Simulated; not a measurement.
Level of theory: DFT PBE, scalar-relativistic, plane waves, PAW. All cells share a 420 eV cutoff and Γ-centred k meshes spaced about 0.3 Å⁻¹ or finer (0.25 for metals, 2π included). No spin polarisation.

All energies are static (0 K, no zero-point motion).

Compare these two cells of Sn₅GeN₂, each relaxed at this level.

A.

Space group Cmmm (No. 65). a = 6.989 Å, b = 7.492 Å, c = 7.504 Å, α = 90.00°, β = 90.00°, γ = 90.00°
```csv
atom,site,symmetry,x,y,z
Sn,2c,mmm,0.5000,0.0000,0.5000
Sn,8m,..2,0.2500,0.2500,0.2119
Ge,2a,mmm,0.0000,0.0000,0.0000
N,4j,m2m,0.5000,0.5750,0.5000
```

B.

Space group P-3m1 (No. 164). a = 3.354 Å, b = 3.354 Å, c = 17.428 Å, α = 90.00°, β = 90.00°, γ = 120.00°
| atom | site | symmetry | x | y | z |
| --- | --- | --- | --- | --- | --- |
| Sn | 1a | -3m. | 0.0000 | 0.0000 | 0.0000 |
| Sn | 2d | 3m. | 0.6667 | 0.3333 | 0.1784 |
| Sn | 2d | 3m. | 0.6667 | 0.3333 | 0.6392 |
| Ge | 1b | -3m. | 0.0000 | 0.0000 | 0.5000 |
| N | 2d | 3m. | 0.6667 | 0.3333 | 0.8871 |

Task: Which form is favoured at zero pressure, and by what margin per atom?

Result: A is lower, by 87 meV/atom. A has space group Cmmm (No. 65), 24.6 Å³/atom and no gap on its mesh; B has space group P-3m1 (No. 164), 21.2 Å³/atom and no gap. The shortest distance is 1.12 Å (N–N) in A and 2.25 Å (Sn–N) in B. A holds N–N pairs as short as in free N₂ molecules (shortest 1.12 Å); in B the shortest N–N distance is 3.35 Å. Even the lower one lies +0.27 eV/atom against the reference forms of the elements (uncorrected), so neither is stable at this level. In A, Sn on a site of symmetry mmm is surrounded by 2 N at 3.18 Å, 8 Sn at 3.35 Å and 4 N at 3.54 Å; Ge is surrounded by 8 Sn at 3.01 Å and 4 N at 3.79 Å; N is surrounded by 1 N at 1.12 Å, 5 Sn at 3.07–3.18 Å, 6 Sn at 3.54–3.70 Å and 2 Ge at 3.79 Å; 1 more site not described. In B, Sn on a site of symmetry -3m is surrounded by 6 N at 2.76 Å; Ge has 6 Sn at 3.10 Å and 6 Ge at 3.35 Å; around N lie 3 Sn at 2.25 Å and 3 Sn at 2.76 Å; 2 more sites not described. Both come from trial cells of a structure search, whose lowest cell (I4/m, 22.7 Å³/atom) lies 110 meV/atom below the lower of the two.

No dispersion correction is applied, so the spacing and binding between layers, chains or molecules are poorly described (P-3m1), and this can change margins and order among such cells. Cells relaxed within their symmetry can be saddle points. Some types were kept out of the candidates beforehand, so the set may lack a known form.

Timing: 3 of the runs behind this (PBE cell relaxation; inputs of 8 atoms) needed 3.2 to 4.5 min of wall time each, on one thread of Arm Neoverse V2. Launch command: `dft run input.yaml --threads 1 --pin off --max-ram 2560MiB --backend cpu --events-out ev --progress --plain --runs-dir out`. The hosts were shared, and the program was a development build.
